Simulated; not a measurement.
MgCdTe₂ as one 4-atom ordering (R3m) on the zincblende lattice, relaxed with r2SCAN, was run under altered settings. All numbers are computed, without spin polarisation but where a row says otherwise.

```
CELL_PARAMETERS angstrom
2.30469 1.33061 7.50317
-2.30469 1.33061 7.50317
0.00000 -2.66122 7.50317
ATOMIC_POSITIONS crystal
Mg 0.00083 0.00083 0.00083
Cd 0.49947 0.49947 0.49947
Te 0.37332 0.37332 0.37332
Te 0.87639 0.87639 0.87639
```

The base run's other keys:
```yaml
kpoints:
  mp_grid: { grid: [4, 4, 4] }
hamiltonian:
  xc: pbe
scf:
  occupations: { method: fixed }
  n_extra_bands: 5
```

It takes 7 iterations with 2713 plane waves at 420 eV and 13 k points, and leaves a mean stress of +0.95 GPa. The gap over this mesh is 1.308 eV. It ran on 4 threads of Arm Neoverse N1, with other jobs on the host.

Outcomes, with energy and stress as changes against the base:
```
                                               setting    outcome  ΔF (meV/atom)  Δ mean stress (GPa)  gap on the mesh (eV)  iterations  wall time
                scf.occupations: methfessel_paxton 0.5  converged           +3.5                -0.07                 1.316           7      3.1 s
                        scf.occupations: gaussian 0.05  converged            0.0                 0.00                 1.308           7      3.2 s
                                      basis.xc_grid: 3  converged            0.0                 0.00                 1.308           7      3.3 s
hamiltonian.pseudopotentials: nc (cutoff then 1143 eV)  converged              –                +0.02                 1.305           9       16 s
                                         accuracy: low  converged            0.0                 0.00                 1.308           7      3.2 s
                    scf.occupations: fermi_dirac 0.001  converged            0.0                 0.00                 1.308           7      3.4 s
                                    basis.ecutwfc: 600  converged           -1.1                 0.00                 1.308           7      4.1 s
                                    scf.mixing.ndim: 1  converged            0.0                 0.00                 1.308          19      5.6 s
                            scf.occupations: cold 0.05  converged            0.0                 0.00                 1.308           7      3.4 s
              scf.occupations: methfessel_paxton 0.001  converged            0.0                 0.00                 1.308           7      3.5 s
                          hamiltonian.dispersion: d3bj  converged           -308                -1.68                 1.308           7      3.2 s
                                 scf.mixing.beta: 0.05  converged            0.0                 0.00                 1.308          11      3.9 s
                      scf.occupations: fermi_dirac 0.5  converged            -31                +0.39                 1.320           9      3.6 s
```
A dash marks a value that wasn't obtained or can't be compared. Stress is positive in compression. The base took 3.2 s.

- scf.occupations: methfessel_paxton 0.5. The free energy moves by +3.5 meV an atom, the mean stress by -0.07 GPa and the gap on the mesh by +0.009 eV (to 1.316). The term −TS is +11.5 meV an atom, of a sign that arises since this scheme's broadening is partly negative. A width of 0.5 eV moves electrons across a gap of 1.31 eV: this is no longer the ground state.
- basis.ecutwfc: 600. 4607 plane waves in place of 2713. The free energy moves by -1.1 meV an atom, the mean stress by 0.00 GPa and the gap on the mesh by 0.000 eV (to 1.308). The base cutoff was converged to that degree.
- hamiltonian.dispersion: d3bj. The free energy moves by -308 meV an atom, the mean stress by -1.68 GPa and the gap on the mesh by 0.000 eV (to 1.308). A pairwise correction adds to energy, forces and stress and leaves the bands alone.
- scf.occupations: fermi_dirac 0.5. The free energy moves by -31 meV an atom, the mean stress by +0.39 GPa and the gap on the mesh by +0.013 eV (to 1.320). The term −TS is -130 meV an atom. A width of 0.5 eV moves electrons across a gap of 1.31 eV: this is no longer the ground state.

Within 1 meV an atom, 0.1 GPa and 0.005 eV of the base stay: scf.occupations: gaussian 0.05; basis.xc_grid: 3; accuracy: low; scf.occupations: fermi_dirac 0.001; scf.mixing.ndim: 1; scf.occupations: cold 0.05; scf.occupations: methfessel_paxton 0.001; scf.mixing.beta: 0.05.

No spin-orbit coupling is included; it can move band edges with weight on the heavy atoms by tenths of an eV.
